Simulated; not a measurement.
## Polymorphs of Be₃C

Method: DFT PBE, scalar-relativistic, plane waves, PAW. Settings: cutoff 420 eV, Γ-centred meshes spaced at most about 0.3 Å⁻¹, and about 0.25 Å⁻¹ or finer for metals (2π included), Gaussian smearing. No spin polarisation.

The zero of energy is the elements' standard structures at the same level; no fitted shifts are applied.

Temperature and zero-point effects are left out. Only the structures computed here compete, so a lower one can exist. The reference form of C is held partly by dispersion forces, which this level lacks.

Invented guesses were relaxed alike, and ends that match in structure were merged. ΔE counts from the first row. Coordination counts Be atoms around C (those within 1.25 times the shortest such distance or 1.15 times the sum of covalent radii, 1.27 where that leaves under three; a plus sign parts nearer from farther groups; the shortest distance is added where it exceeds 1.18 times the sum of covalent radii). The ends were matched against large subsets of the Crystallography Open Database and the Materials Project, so a missing match doesn't prove that a structure is unreported.

```csv
#,reached from,type and space group,atoms,Å³/atom,coordination,ΔE (meV/atom),gap on mesh (eV),in databases
1,"a relaxed cell, shaken at random and relaxed again",P4_2/mmc (No. 131),8,9.8,C 6,0,0.00,no match
2,ReO3 type (Pm-3m),"anti-ReO3, Pm-3m (No. 221)",4,9.9,C 6,112,0.00,no match
3,random cell,Fmmm (No. 69),4,8.5,C 4+2,207,0.00,no match
4,BiF3 (D0_3) type (Fm-3m),"BiF3 (D0_3), Fm-3m (No. 225)",4,7.7,C 8+6 from 2.2 Å,891,0.00,no match
```

The lowest: Space group P4_2/mmc (No. 131), tetragonal, a = 3.340 Å, c = 6.995 Å. Be on a site of symmetry 2mm has 2 C at 1.75 Å and 2 Be at 2.07 Å; Be on a site of symmetry mmm has 2 C at 1.75 Å and 4 Be at 2.07 Å; C is surrounded by 6 Be at 1.75 Å. Its energy over the elements is +0.23 eV/atom. It can't be a ground state, since the elements alone are lower. An observed structure of this formula, if there is one, may be missing.

```cif
data_structure
_symmetry_space_group_name_H-M 'P 1'
_symmetry_Int_Tables_number 1
_cell_length_a 3.3401
_cell_length_b 3.3401
_cell_length_c 6.9948
_cell_angle_alpha 90.000
_cell_angle_beta 90.000
_cell_angle_gamma 90.000
_cell_volume 78.04
loop_
_atom_site_label
_atom_site_type_symbol
_atom_site_fract_x
_atom_site_fract_y
_atom_site_fract_z
_atom_site_occupancy
Be1 Be 0.50000 0.00000 0.17475 1
Be2 Be 0.50000 0.00000 0.82525 1
Be3 Be 0.00000 0.50000 0.32525 1
Be4 Be 0.00000 0.50000 0.67475 1
Be5 Be 0.00000 0.00000 0.00000 1
Be6 Be 0.00000 0.00000 0.50000 1
C1 C 0.00000 0.00000 0.75000 1
C2 C 0.00000 0.00000 0.25000 1
```

The second: Space group Pm-3m (No. 221), cubic, a = 3.409 Å. Be is surrounded by 2 C at 1.70 Å and 8 Be at 2.41 Å; around C lie 6 Be at 1.70 Å. Counting Be atoms around C, the first and the second both have C 6. Cells relaxed within their symmetry can be saddle points.

```
CELL_PARAMETERS angstrom
3.40900 0.00000 0.00000
0.00000 3.40900 0.00000
0.00000 0.00000 3.40900
ATOMIC_POSITIONS crystal
Be 0.50000 0.00000 0.00000
Be 0.00000 0.50000 0.00000
Be 0.00000 0.00000 0.50000
C 0.00000 0.00000 0.00000
```

Some types were kept out of the candidates beforehand, so the set may lack a known form.
